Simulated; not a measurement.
# Relaxing CaIr2

All numbers below come from an electronic-structure code, DFT PBE, scalar-relativistic, plane waves, PAW.

The start puts CaIr2 on the ThSi2 structure type (I4_1/amd, No. 141), with Ca in place of Th, Ir in place of Si, at a guessed volume.

Input of the last, converged step (default PAW datasets):

```yaml
crystal:
  lattice:
    - [-2.1003469428, 2.1003469428, 7.3385257205]
    - [2.1003469428, -2.1003469428, 7.3385257205]
    - [2.1003469428, 2.1003469428, -7.3385257205]
  atoms:
    - { symbol: Ca, position: [0.0, 0.0, 0.0] }
    - { symbol: Ca, position: [0.75, 0.25, 0.5] }
    - { symbol: Ir, position: [0.4186575007, 0.4186575007, 0.0] }
    - { symbol: Ir, position: [0.1686575007, 0.6686575007, 0.5] }
    - { symbol: Ir, position: [0.3313424993, 0.8313424993, 0.5] }
    - { symbol: Ir, position: [0.5813424993, 0.5813424993, 0.0] }
basis:
  ecutwfc: 420
kpoints:
  mp_grid: { grid: [12, 12, 12] }
hamiltonian:
  xc: pbe
scf:
  occupations: { method: gaussian, width: 0.1 }
output:
  forces: true
  stress: true
  eigenvalues: true
relax:
  adjacent_minimum: "off"
  f_tol: 0.01
  max_steps: 80
  cell: { stress_tol: 0.05 }
```

Launched as:

```bash
dft run input.yaml --threads 1 --pin off --max-ram 2560MiB --backend cpu --events-out ev --progress --plain --runs-dir out
```

It took 3.6 min on 1 thread of Intel(R) Xeon(R) CPU @ 2.80GHz (Skylake/Cascade Lake), on a shared host, peak memory 0.96 GiB.

The program printed at the end:

```
SCF converged after 8 iterations
Free energy (F): -51376.229215 eV
Harris-Foulkes:  -51376.229215 eV  (|F-HF|=1.46e-11)
Internal energy: -51376.209225 eV  (E = F + TS)
E sigma→0 (E₀):  -51376.219220 eV
Entropy (-TS):   -0.019990 eV (-3.332 meV/atom)
Fermi energy:    13.423251 eV
--- Per-component energies (eV) ---
  E_band       = -1256.494625
  E_kinetic    = 3038.011725
  E_local      = -8912.765709  (includes V_loc(G=0)·N_el)
  E_nonlocal   = 425.357908
  E_hartree    = 3394.270474
  E_xc         = -1341.674855
  E_vxc        = -1536.167345  (∫ρ·V_xc dr)
  E_paw        = -38611.876611  (= ΣΔE_a)
  E_vpaw       = -1059.472379  (= ΣTr[D̂ρ^β])
  E_aug_tail   = 0.000223  (compensation charges beyond the density's cutoff)
  E_ewald      = -9367.532381
  E_smearing   = -0.019990  (= −TS)
  E_closure    =  0.000000  (closes the sum)
  Σ components = -51376.229215   (vs F -51376.229215, Δ=0.00e0)
--- Forces (eV/Å), atoms counted from 1 ---
  atom   1  Ca     0.00000000     0.00000000     0.00000000
  atom   2  Ca     0.00000000     0.00000000     0.00000000
  atom   3  Ir     0.00000000     0.00000000    -0.00970606
  atom   4  Ir     0.00000000     0.00000000    -0.00970606
  atom   5  Ir     0.00000000     0.00000000     0.00970606
  atom   6  Ir     0.00000000     0.00000000     0.00970606
  max |Σ_I F_I| component: 4.99e-18 eV/Å
--- Stress (GPa, compression-positive) ---
       -0.012392       0.000000       0.000000
        0.000000      -0.012392       0.000000
        0.000000       0.000000       0.025220
  P = ⅓ Tr σ = 0.0001 GPa (0.001 kbar)
--- Relaxed structure (3 steps of the walk, 3 accepted, 1 SCFs on fresh bases) ---
  F+E_penalty+E_count = -51376.22921474 eV   max|allowed force component| = 9.706e-3 eV/Å   (the final SCF, on the basis selected at the relaxed cell)
  cell:  # Å, volume = 129.6903 Å³
    - [-2.103645, 2.103645, 7.326598]
    - [2.103645, -2.103645, 7.326598]
    - [2.103645, 2.103645, -7.326598]
  atoms:
    - { symbol: Ca, position: [0.000000, 0.000000, 0.000000] }
    - { symbol: Ca, position: [0.75, 0.25, 0.5] }
    - { symbol: Ir, position: [0.418520, 0.418520, 0.000000] }
    - { symbol: Ir, position: [0.168520, 0.668520, 0.5] }
    - { symbol: Ir, position: [0.331480, 0.831480, 0.5] }
    - { symbol: Ir, position: [0.581480, 0.581480, 0.000000] }
```

Total energies depend on the potentials used, so only differences within one code and one set of settings carry meaning.

The result has space group I4_1/amd (No. 141). Ca is coordinated by 12 Ir at 3.21–3.24 Å; Ir is coordinated by 3 Ir at 2.39–2.46 Å.

Against the elements it lies at -0.21 eV/atom. Energies over the elements count from the elements' standard structures at the same level, with no empirical corrections.

The k mesh leaves about 4 meV/atom of noise in metals. Spin–orbit coupling is left out.

Symmetry constrained the relaxation, so the result can be a saddle point.